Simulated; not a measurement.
All numbers below come from DFT PBE, scalar-relativistic, plane waves, PAW. All cells share a 420 eV cutoff and Γ-centred k meshes spaced about 0.3 Å⁻¹ or finer (0.25 for metals, 2π included). Collinear spin where magnetic atoms keep a moment.

These are static total energies at zero pressure.

Two forms of NbAg3Te3 were relaxed alike.

A. (no moments)

```
Nb Ag Te
1.0
     5.18797    0.00000    0.00000
     0.00000    5.18797    0.00000
     0.00000    0.00000    6.30662
Nb Ag Te
1 3 3
Direct
  0.50000 0.50000 0.10874
  0.50000 0.00000 0.40196
  0.00000 0.50000 0.40196
  0.50000 0.50000 0.58719
  0.00000 0.00000 0.60834
  0.50000 0.00000 0.95429
  0.00000 0.50000 0.95429
```

B. (no moments)

```
Nb Ag Te
1.0
     3.89009    0.00000    0.00000
     0.00000    3.89009    0.00000
     0.00000    0.00000   12.41478
Nb Ag Te
1 3 3
Direct
  0.00000 0.00000 0.50000
  0.00000 0.00000 0.00000
  0.50000 0.50000 0.38854
  0.50000 0.50000 0.61145
  0.50000 0.50000 0.00000
  0.00000 0.00000 0.28447
  0.00000 0.00000 0.71553
```

Question: Which would you expect to be lower, and how large is the difference?

Answer: A is lower, by 28 meV/atom. A has space group P4mm (No. 99), 24.2 Å³/atom and no gap on its mesh; B has space group P4/mmm (No. 123), 26.8 Å³/atom and no gap. Counting Te atoms around Ag and Nb (those within 1.25 times the shortest such distance or 1.15 times the sum of covalent radii; a plus sign parts nearer from farther groups; the shortest distance is added where it is long for a bond; a slash parts the counts of unlike sites), A has Nb 4, Ag 3+1/8 from 3.5 Å and B has Nb 2, Ag 4. The denser one is the lower, and pressure would at first widen the difference. Even the lower one lies +0.14 eV/atom against the reference forms of the elements (uncorrected), so neither is stable at this level. Both come from trial cells of a structure search, whose lowest cell (R3m, 25.3 Å³/atom) lies 73 meV/atom below the lower of the two.

For metals, differences of a few meV/atom aren't resolved. These runs have no spin–orbit coupling, which can matter for Te. Trial moments fell under 0.15 μB along the way in P4mm and P4/mmm; another start might hold them. Cells relaxed within their symmetry can be saddle points. Some candidate types were left out of the draw beforehand, so a known form may be missing.

Wall times with 7 atoms in the input, where recorded: PBE single point (2 runs), 37 to 74 s each on one thread; PBE cell relaxation (3 runs), 30 s to 14 min each on 1 to 4 threads. They ran on AMD EPYC 7R43 (Zen 3). Launch command of the longest: `dft run input.yaml --threads 1 --pin off --max-ram 2560MiB --backend cpu --events-out ev --progress --plain --runs-dir out`. The times give a sense of scale, and aren't a controlled comparison. The hosts were shared with other jobs. The program was a development build.
